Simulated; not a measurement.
# BaCr2As2 (I4/mmm): equation of state

The task here is to estimate one member of a computed series from the others.

Computed with an electronic-structure code (DFT PBE, scalar-relativistic, plane waves, PAW, unless a step's input says otherwise).

### Starting point

The structure is tetragonal, space group I4/mmm (No. 139). The conventional cell has a = 4.072 Å, b = 4.072 Å, c = 13.168 Å, α = 90.00°, β = 90.00°, γ = 90.00°. Ba (site symmetry 4/mmm) has 8 As at 3.43 Å and 8 Cr at 3.87 Å as nearest neighbours. Cr (site symmetry -4m2) has 4 As at 2.49 Å as nearest neighbours. As (site symmetry 4mm) is surrounded by 4 Cr at 2.49 Å and 4 Ba at 3.43 Å.

As a file:

```xyz
10
Lattice="4.0721 0.0000 0.0000 0.0000 4.0721 0.0000 0.0000 0.0000 13.1682" Properties=species:S:1:pos:R:3 pbc="T T T"
Ba    0.0000    0.0000    0.0000
Cr    0.0000    2.0361    3.2921
Cr    2.0361    0.0000    3.2921
As    0.0000    0.0000    4.7273
As    0.0000    0.0000    8.4409
Ba    2.0361    2.0361    6.5841
Cr    2.0361    4.0721    9.8762
Cr    4.0721    2.0361    9.8762
As    2.0361    2.0361   11.3114
As    2.0361    2.0361   15.0250
```

This cell comes from an earlier session at PBE: 21.836 Å³/atom at -0.03 GPa, on a 10×10×4 mesh. The large moments point both ways and cancel.

Volume factors to run: 0.980, 1.020, 0.960, 1.040.

The first run:

input.yaml reads:

```yaml
crystal:
  lattice:
    - [4.0447971845, 0.0, 0.0]
    - [0.0, 4.0447971845, 0.0]
    - [0.0, 0.0, 13.079820269]
  atoms:
    - { symbol: Ba, position: [0.0, 0.0, 0.0] }
    - { symbol: Cr, position: [0.0, 0.5, 0.25], spin: 2.79 }
    - { symbol: Cr, position: [0.5, 0.0, 0.25], spin: -2.79 }
    - { symbol: As, position: [0.0, 0.0, 0.3589932634] }
    - { symbol: As, position: [0.0, 0.0, 0.6410067366] }
    - { symbol: Ba, position: [0.5, 0.5, 0.5] }
    - { symbol: Cr, position: [0.5, 1.0, 0.75], spin: -2.79 }
    - { symbol: Cr, position: [1.0, 0.5, 0.75], spin: 2.79 }
    - { symbol: As, position: [0.5, 0.5, 0.8589932634] }
    - { symbol: As, position: [0.5, 0.5, 1.1410067366] }
basis:
  ecutwfc: 420
  ecutrho_ratio: 4
kpoints:
  mp_grid: { grid: [10, 10, 4] }
hamiltonian:
  xc: pbe
scf:
  occupations: { method: gaussian, width: 0.05 }
output:
  forces: true
  stress: true
  eigenvalues: true
  populations: true
magnetization:
  spin_polarized: true
relax:
  f_tol: 0.01
  max_steps: 40
  cell: { stress_tol: 0.1, fix: [volume] }
```

Command:

```console
> dft run input.yaml --threads 4 --pin off --max-ram 10240MiB --backend cpu --events-out ev --progress --plain --runs-dir out
```

Steps of the session up to this table: Volume × 0.980; Volume × 1.020; Volume × 0.960; Scaling the volume by 1.040.

One of the session's tables, all rows but one given; the rest of the session is left out.

It belongs to the step «Energy and pressure against volume». 

```
volume (Å³/atom)  energy (meV/atom)  pressure (GPa)  moment of atom 2 (μB)
          20.962               6.09            2.36                   2.39
          21.399               1.40            1.11                   2.47
          21.836               0.00           -0.03                   2.53
          22.273                  ?               ?                      ?
          22.709               5.61           -1.94                   2.65
```

Q: Estimate the row for volume (Å³/atom) = 22.273 from the others.

Worked estimate for «energy (meV/atom)». A straight line through the neighbours (21.836, 0.00) and (22.709, 5.61) gives 0.00 + (5.61 − 0.00) × (22.273 − 21.836) / (22.709 − 21.836) = 2.81; a parabola fitted to 3 rows on both sides gives 1.41.

**Answer.** energy (meV/atom): 1.51; pressure (GPa): -1.04; moment of atom 2 (μB): 2.59. In «energy (meV/atom)» the line misses by +1.30 and the parabola by -0.10.

To keep in mind: Warnings in the runs' records: stability check not made.

Time and hardware: 5 of the runs behind this (inputs of 10 atoms) took 2.8 to 4.1 min of wall time each (median 2.9 min), on 4 threads of Arm Neoverse V1. The hosts were shared, and the program was a development build.
